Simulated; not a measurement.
The calculation used an electronic-structure code, DFT PBE, scalar-relativistic, plane waves, PAW. All cells share a 420 eV cutoff and Γ-centred k meshes spaced at most about 0.3 Å⁻¹ (about 0.25 or finer for metals, 2π included). No spin polarisation in the final relaxations.

All energies are static (0 K, no zero-point motion).

Two relaxed structures of TiAl2N3:

A. Space group I4/mmm (No. 139), tetragonal, a = 2.915 Å, c = 12.616 Å. Around Ti lie 6 N at 2.06–2.16 Å, 4 Ti at 2.92 Å and 8 Al at 2.96 Å; Al has 6 N at 2.02–2.13 Å, 8 Al at 2.91–2.92 Å and 4 Ti at 2.96 Å; N on a site of symmetry 4/mmm has 4 Ti at 2.06 Å and 2 Al at 2.13 Å; N on a site of symmetry 4mm is surrounded by 5 Al at 2.02–2.06 Å and 1 Ti at 2.16 Å.

B. Space group P-3m1 (No. 164), trigonal, a = 2.906 Å, c = 7.266 Å. Ti is surrounded by 6 N at 2.13 Å, 6 Ti at 2.91 Å and 6 Al at 2.97 Å; Al is surrounded by 6 N at 2.03–2.05 Å, 9 Al at 2.89–2.91 Å and 3 Ti at 2.97 Å; around N on a site of symmetry 3m lie 3 Al at 2.03 Å and 3 Ti at 2.13 Å; N on a site of symmetry -3m has 6 Al at 2.05 Å.

Task: Which arrangement of the elements on these sites is preferred, and by what margin?

Result: B is lower, by 42 meV/atom. The two share one framework of sites and differ in which element sits where. A has Ti and Al ordered on rock salt sites, space group I4/mmm (No. 139), 8.9 Å³/atom and no gap on its mesh; B has Ti and Al ordered on rock salt sites, space group P-3m1 (No. 164), 8.9 Å³/atom and no gap. Counting N atoms around Al and Ti (those within 1.25 times the shortest such distance or 1.15 times the sum of covalent radii), A and B both have Ti 6, Al 6. Both come from invented guesses.

Cells relaxed within their symmetry can be saddle points.

Of two of the runs behind this (PBE cell relaxation; inputs of 6 atoms), the shorter took 32 s of wall time and the longer 2.2 min, on one thread of Intel Xeon Platinum 8259CL (Skylake/Cascade Lake). Launch command: `dft run input.yaml --threads 1 --pin off --max-ram 2560MiB --backend cpu --events-out ev --progress --plain --runs-dir out`. The hosts were shared, so the times are rough. The program was a development build.
